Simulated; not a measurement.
Level of theory: DFT PBE, scalar-relativistic, plane waves, PAW. All cells share a 420 eV cutoff and Γ-centred k meshes spaced at most about 0.3 Å⁻¹ (about 0.25 or finer for metals, 2π included). No spin polarisation.

Each guess is relaxed in cell and atoms at zero pressure, on a coarse mesh first where it starts far from rest and then on a converged one. The steps can't lower the symmetry of the start, but it can rise. Energies are static (0 K, no zero-point motion).

Two unrelaxed guesses for Ca₂TaO₂:

A.

```
CELL_PARAMETERS angstrom
3.69588 0.00000 0.00000
0.00000 3.84848 0.00000
0.00000 0.00000 6.24963
ATOMIC_POSITIONS crystal
Ca 0.00000 0.00000 0.20285
Ca 0.00000 0.00000 0.79715
Ta 0.00000 0.50000 0.50000
O 0.00000 0.00000 0.50000
O 0.50000 0.50000 0.50000
```

B.

```
CELL_PARAMETERS angstrom
-1.77972 1.77972 5.58617
1.77972 -1.77972 5.58617
1.77972 1.77972 -5.58617
ATOMIC_POSITIONS crystal
Ca 0.35300 0.35300 0.00000
Ca 0.64700 0.64700 0.00000
Ta 0.00000 0.00000 0.00000
O 0.50000 0.00000 0.50000
O 0.00000 0.50000 0.50000
```

Task: Which guess leads to the lower structure, and by how much?

Result: B ends lower, by 0.36 eV/atom. A: Pmmm at 17.8 Å³/atom → Pmmm at 27.1 Å³/atom; B: I4/mmm at 14.2 Å³/atom → I4/mmm at 19.3 Å³/atom. Counting O atoms around Ca and Ta (those within 1.25 times the shortest such distance or 1.15 times the sum of covalent radii, 1.27 where that leaves under three), the end of A has Ca 1, Ta 4 and the end of B has Ca 4, Ta 4. End of A. Conventional cell: a = 3.918 Å, b = 4.036 Å, c = 8.583 Å. Around Ca lie 1 O at 2.45 Å and 2 Ta at 3.17 Å; Ta is surrounded by 4 O at 1.96–2.02 Å and 4 Ca at 3.17 Å; around O on its first site lie 2 Ta at 2.02 Å and 2 Ca at 2.45 Å; 1 more site not described. End of B. Conventional cell: a = 4.038 Å, c = 11.831 Å. Ca has 4 O at 2.64 Å and 4 Ta at 3.32 Å; Ta has 4 O at 2.02 Å and 8 Ca at 3.32 Å; O has 2 Ta at 2.02 Å and 4 Ca at 2.64 Å.

Ends held by symmetry can be saddle points. Spin–orbit coupling, which can matter for Ta, is left out. In I4/mmm, Pmmm an odd number of electrons in the primitive cell allows no gap without spin; a larger cell or a magnetic state could open one. A magnetic state wasn't ruled out in cells without spin, among them I4/mmm, Pmmm.
